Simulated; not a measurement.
# Ni: one cell under several functionals

Aim: hold the geometry of Ni and change the functional (LDA, PBEsol, r²SCAN), with LAPW and PAW, to see how pressure and electronic structure move. Some runs scale the volume too.

Computed with an electronic-structure code (DFT, scalar-relativistic, functionals as named in each step, unless a step's input says otherwise).

1 further run of the same task is left out (set aside as unsound or not needed).

## (1) The starting structure

It takes space group Fd-3m (No. 227, cubic). The conventional cell has a = 5.100 Å, b = 5.100 Å, c = 5.100 Å, α = 90.00°, β = 90.00°, γ = 90.00°. Ni (site symmetry -43m) has 4 Ni at 2.21 Å as nearest neighbours.

Structure file:

```xyz
2
Lattice="0.0000 2.5501 2.5501 2.5501 0.0000 2.5501 2.5501 2.5501 0.0000" Properties=species:S:1:pos:R:3 pbc="T T T"
Ni    0.0000    0.0000    0.0000
Ni    1.2750    1.2750    1.2750
```

Atoms are numbered in the order of the input: Ni1, Ni2.

## (2) LDA, LAPW

Input file input.yaml:

```yaml
crystal:
  lattice:
    - [0.0, 2.5500541648, 2.5500541648]
    - [2.5500541648, 0.0, 2.5500541648]
    - [2.5500541648, 2.5500541648, 0.0]
  atoms:
    - { symbol: Ni, position: [0.0, 0.0, 0.0], spin: 1.5 }
    - { symbol: Ni, position: [0.25, 0.25, 0.25], spin: 1.5 }
magnetization:
  spin_polarized: true
kpoints:
  mp_grid: { grid: [11, 11, 11] }
  band_path:
    path:
      - [0.0, 0.0, 0.0]
      - [0.5, 0.0, 0.5]
      - [0.625, 0.25, 0.625]
      - [0.375, 0.375, 0.75]
      - [0.0, 0.0, 0.0]
      - [0.5, 0.5, 0.5]
      - [0.5, 0.25, 0.75]
      - [0.5, 0.0, 0.5]
    npoints: 5
scf:
  occupations: { method: fermi_dirac, width: 0.05 }
hamiltonian:
  xc: lda
  pseudopotentials: { kind: all_electron, lapw: { basis_error: 0.001 } }
output:
  forces: true
  stress: true
  eigenvalues: true
```

Run with:

```
$ dft run input.yaml --threads 1 --pin off --max-ram 3072MiB --backend cpu --events-out ev --progress --plain --runs-dir out
```

The program printed (excerpt; [...] marks lines left out):

```text
LAPW: plane waves up to 10.367 Å⁻¹, error target 1.0e-3 eV per atom; small_component_spin mean_spin; Ni in spheres of 1.104 Å, 18 of its electrons in bands, Dirac shells []
[...]
Pseudopotentials: kind: all_electron
Pseudopotential: Ni, LAPW, valence charge 18, Koelling and Harmon's equation, gaussian nucleus
Functional definition: SPW92
[...]
Crystal: 2 atoms, lattice volume = 33.165 Å³
Basis set: ecut = 409.4832605088519 eV, 609 PW (Γ), exchange–correlation at level 2
Bands: 24, of which v1, the nominal top of the filled ones, is band 18 counted from 1 (17 counted from 0)
Symmetry: 48 space group operations
Space group: Fd-3m (ITA 227), of the structure as read, at distance tolerance 3.2e-5 Å
Magnetic group: BNS 227.128 (UNI 1630), of the structure as read, at distance tolerance 3.2e-5 Å
k-points: 56 of 1331
[...]
Starting moments: Σ|m| = 3 μB on 2 of 2 sites
[...]
SCF iter   1: F=—  HF=-82630.522314 eV  |F-HF|=—  |Δ(HF+E_count)|=         —  Δρ=4.47e-2 (↑2.43e-2 ↓4.47e-2)  dr2=5.41e-1  dr2_m=3.02e-1  M=1.605 μB ∫|m|=1.674 μB  β_m=0.30  ethr=1.50e-3  ⟨swp⟩=2.0  Hψ=16257  notcnv=0
[...]
spin=Collinear: Kerker preconditioning applied to the charge; magnetization (m = ρ↑ − ρ↓) channel mixes plain (no charge-response kernel on spin).
[...]
the basis was enlarged: its passes take 275.5 KiB over the memory plan, 2 of 2 planned eigensolver slots
[...]
SCF iter  10: F=-82630.386800 eV  HF=-82630.386800 eV  |F-HF|=1.46e-11  |Δ(HF+E_count)|=   2.68e-9  Δρ=4.78e-7 (↑4.78e-7 ↓4.03e-7)  dr2=1.68e-10  dr2_m=3.77e-12  M=1.595 μB ∫|m|=1.725 μB  ethr=9.78e-12  ⟨swp⟩=2.9  Hψ=7493  notcnv=0
[...]
NSCF: frozen V_eff on 36 k-points
SCF converged after 10 iterations
Magnetization: 1.5949 μB (18.7974 up, 17.2026 down)
Absolute magnetization: 1.7252 μB (∫|ρ↑−ρ↓|)
Spin contamination: 0.0158 ħ² per cell (⟨S²⟩ above its minimum at these occupations)
Per-site moments (μB) at R_I (Å): [(0.8225831059669257, 1.1042058274175999), (0.8225831059669257, 1.1042058274175999)]
Free energy (F): -82630.386800 eV
[...]
E sigma→0 (E₀):  -82630.371692 eV
Entropy (-TS):   -0.030217 eV (-15.108 meV/atom)
Fermi energy:    10.077050 eV
[...]
--- Forces (eV/Å), atoms counted from 1 ---
  atom   1  Ni     0.00000000    -0.00000000    -0.00000000
  atom   2  Ni    -0.00000000     0.00000000     0.00000000
[...]
--- Stress (GPa, compression-positive) ---
       -9.149562       0.000000       0.000000
        0.000000      -9.149562       0.000000
        0.000000       0.000000      -9.149562
  P = ⅓ Tr σ = -9.1496 GPa (-91.496 kbar)
--- Band table (eV; the first three rows and the last of 112) ---
  k-point 0 ↑: bands = ["-92.8793", "-92.7733", "-53.7485", "-53.7485", "-53.7485", "-53.5383", "-53.5383", "-53.5383", "3.4718", "6.9297", "6.9297", "6.9508", "6.9508", "6.9508", "8.3887", "8.3887", "8.3887", "9.3501", "9.3501", "21.5867", "21.5867", "21.5867", "22.1897", "22.1897"]
[...]
```

It took 55 s on 1 thread, shared host.

In short: pressure -9.15 GPa; no gap; spin moments Ni1 0.82 μB.

## (3) LDA, PAW

input.yaml, as its differences from that of step 2:

```diff
@@ -27,3 +27,3 @@
   xc: lda
-  pseudopotentials: { kind: all_electron, lapw: { basis_error: 0.001 } }
+  pseudopotentials: { kind: paw }
 output:
@@ -32 +32,6 @@
   eigenvalues: true
+  efg: { contact_densities: true }
+  write_density: true
+  write_potential: true
+  elf: true
+  volumetric_format: npy
```

Run with:

```
$ dft run input.yaml --threads 1 --pin off --max-ram 3072MiB --backend cpu --events-out ev --progress --plain --runs-dir out
```

The program printed (excerpt; [...] marks lines left out):

```text
[...]
Pseudopotentials: kind: paw
Pseudopotential: Ni, paw, valence charge 18, recommended cutoff 420 eV (normal)
[... 1 set-up line as earlier in the session ...]
[...]
Crystal: 2 atoms, lattice volume = 33.165 Å³
Basis set: ecut = 420 eV, 645 PW (Γ)
Bands: 24, of which v1, the nominal top of the filled ones, is band 18 counted from 1 (17 counted from 0)
[... 2 set-up lines as earlier in the session ...]
Magnetic group: BNS 227.128 (UNI 1630), of the structure as read, at distance tolerance 3.2e-5 Å
k-points: 56 of 1331
[...]
Starting moments: Σ|m| = 3 μB on 2 of 2 sites
[...]
SCF iter   1: F=—  HF=-11541.843014 eV  |F-HF|=—  |Δ(HF+E_count)|=         —  Δρ=4.95e-2 (↑4.95e-2 ↓2.93e-2)  dr2=3.03e-1  dr2_m=3.61e-1  M=2.071 μB ∫|m|=2.173 μB  β_m=0.30  ethr=8.32e-4  ⟨swp⟩=1.0  Hψ=14077  notcnv=0
[...]
Fermi energy:    9.988546 eV
[...]
--- Forces (eV/Å), atoms counted from 1 ---
  atom   1  Ni    -0.00000000    -0.00000000     0.00000000
  atom   2  Ni     0.00000000    -0.00000000    -0.00000000
[...]
--- Stress (GPa, compression-positive) ---
       -9.185715      -0.000000       0.000000
       -0.000000      -9.185715      -0.000000
        0.000000      -0.000000      -9.185715
  P = ⅓ Tr σ = -9.1857 GPa (-91.857 kbar)
--- PAW observables at the nuclei: V_zz in 10²¹ V/m², potentials from the cell's mean, atoms counted from 1 ---
  atom   1  Ni V_zz =    +0.000000   η = 0.0000   by run symmetry: forbidden
            electrostatic potential = -3567.630032 V   contact ρ = 129707.051943 e/Å³   contact ρ_s (e/Å³): all electrons -1.968791, valence +0.428984
  atom   2  Ni V_zz =    +0.000000   η = 0.0000   by run symmetry: forbidden
            electrostatic potential = -3567.630032 V   contact ρ = 129707.051943 e/Å³   contact ρ_s (e/Å³): all electrons -1.968791, valence +0.428984
--- Band table (eV; the first three rows and the last of 112) ---
[... band rows left out ...]
[...]
```

It took 12 s on 1 thread, shared host.

Result: pressure -9.19 GPa; no gap; spin moments Ni1 0.82 μB.

## (4) PBEsol, LAPW

input.yaml, as its differences from that of step 3:

```diff
@@ -26,4 +26,4 @@
 hamiltonian:
-  xc: lda
-  pseudopotentials: { kind: paw }
+  xc: pbesol
+  pseudopotentials: { kind: all_electron, lapw: { basis_error: 0.001 } }
 output:
@@ -32,6 +32 @@
   eigenvalues: true
-  efg: { contact_densities: true }
-  write_density: true
-  write_potential: true
-  elf: true
-  volumetric_format: npy
```

Run with:

```
$ dft run input.yaml --threads 1 --pin off --max-ram 3072MiB --backend cpu --events-out ev --progress --plain --runs-dir out
```

The program printed (excerpt; [...] marks lines left out):

```text
LAPW: plane waves up to 10.370 Å⁻¹, error target 1.0e-3 eV per atom; small_component_spin mean_spin; Ni in spheres of 1.104 Å, 18 of its electrons in bands, Dirac shells []
[...]
[... 2 set-up lines as earlier in the session ...]
Functional definition: PBEsol
[...]
Crystal: 2 atoms, lattice volume = 33.165 Å³
Basis set: ecut = 409.6812939501979 eV, 609 PW (Γ), exchange–correlation at level 2
Bands: 24, of which v1, the nominal top of the filled ones, is band 18 counted from 1 (17 counted from 0)
[... 2 set-up lines as earlier in the session ...]
Magnetic group: BNS 227.128 (UNI 1630), of the structure as read, at distance tolerance 3.2e-5 Å
k-points: 56 of 1331
[...]
Starting moments: Σ|m| = 3 μB on 2 of 2 sites
[...]
NSCF: frozen V_eff on 36 k-points
SCF converged after 9 iterations
Magnetization: 1.6263 μB (18.8131 up, 17.1869 down)
Absolute magnetization: 1.7995 μB (∫|ρ↑−ρ↓|)
Spin contamination: 0.0204 ħ² per cell (⟨S²⟩ above its minimum at these occupations)
Per-site moments (μB) at R_I (Å): [(0.8470315699112376, 1.1042058274175977), (0.8470315699112376, 1.1042058274175977)]
Free energy (F): -82693.523878 eV
[...]
E sigma→0 (E₀):  -82693.509211 eV
Entropy (-TS):   -0.029334 eV (-14.667 meV/atom)
Fermi energy:    10.343051 eV
[...]
--- Forces (eV/Å), atoms counted from 1 ---
  atom   1  Ni    -0.00000000    -0.00000000    -0.00000000
  atom   2  Ni    -0.00000000     0.00000000    -0.00000000
[...]
--- Stress (GPa, compression-positive) ---
       -5.171004      -0.000000       0.000000
       -0.000000      -5.171004       0.000000
        0.000000       0.000000      -5.171004
  P = ⅓ Tr σ = -5.1710 GPa (-51.710 kbar)
--- Band table (eV; the first three rows and the last of 112) ---
[... band rows left out ...]
[...]
```

Run time: 55 s. Hardware: 1 thread, shared host.

In short: pressure -5.17 GPa; no gap; spin moments Ni1 0.85 μB.

## (5) PBEsol, PAW

input.yaml, as its differences from that of step 4:

```diff
@@ -27,3 +27,3 @@
   xc: pbesol
-  pseudopotentials: { kind: all_electron, lapw: { basis_error: 0.001 } }
+  pseudopotentials: { kind: paw }
 output:
@@ -32 +32,2 @@
   eigenvalues: true
+  efg: { contact_densities: true }
```

Run with:

```
$ dft run input.yaml --threads 1 --pin off --max-ram 3072MiB --backend cpu --events-out ev --progress --plain --runs-dir out
```

The program printed (excerpt; [...] marks lines left out):

```text
[...]
[... 3 set-up lines as earlier in the session ...]
[...]
Crystal: 2 atoms, lattice volume = 33.165 Å³
Basis set: ecut = 420 eV, 645 PW (Γ), exchange–correlation on 50×50×50 points (8 copies of the dense FFT grid, shifted against one another)
Bands: 24, of which v1, the nominal top of the filled ones, is band 18 counted from 1 (17 counted from 0)
[... 2 set-up lines as earlier in the session ...]
Magnetic group: BNS 227.128 (UNI 1630), of the structure as read, at distance tolerance 3.2e-5 Å
k-points: 56 of 1331
[...]
Starting moments: Σ|m| = 3 μB on 2 of 2 sites
[...]
--- Forces (eV/Å), atoms counted from 1 ---
  atom   1  Ni     0.00000000    -0.00000000    -0.00000000
  atom   2  Ni     0.00000000    -0.00000000    -0.00000000
[...]
--- Stress (GPa, compression-positive) ---
       -5.198636       0.000000       0.000000
        0.000000      -5.198636       0.000000
        0.000000      -0.000000      -5.198636
  P = ⅓ Tr σ = -5.1986 GPa (-51.986 kbar)
--- PAW observables at the nuclei: V_zz in 10²¹ V/m², potentials from the cell's mean, atoms counted from 1 ---
  atom   1  Ni V_zz =    -0.000000   η = 0.0000   by run symmetry: forbidden
            electrostatic potential = -3567.722388 V   contact ρ = 130136.896835 e/Å³   contact ρ_s (e/Å³): all electrons -2.255113, valence +0.246975
  atom   2  Ni V_zz =    -0.000000   η = 0.0000   by run symmetry: forbidden
            electrostatic potential = -3567.722388 V   contact ρ = 130136.896835 e/Å³   contact ρ_s (e/Å³): all electrons -2.255113, valence +0.246975
--- Band table (eV; the first three rows and the last of 112) ---
[... band rows left out ...]
[...]
```

It took 12 s on 1 thread, shared host.

In short: pressure -5.20 GPa; no gap; spin moments Ni1 0.85 μB.

(Part 1 of 2 ends here.)
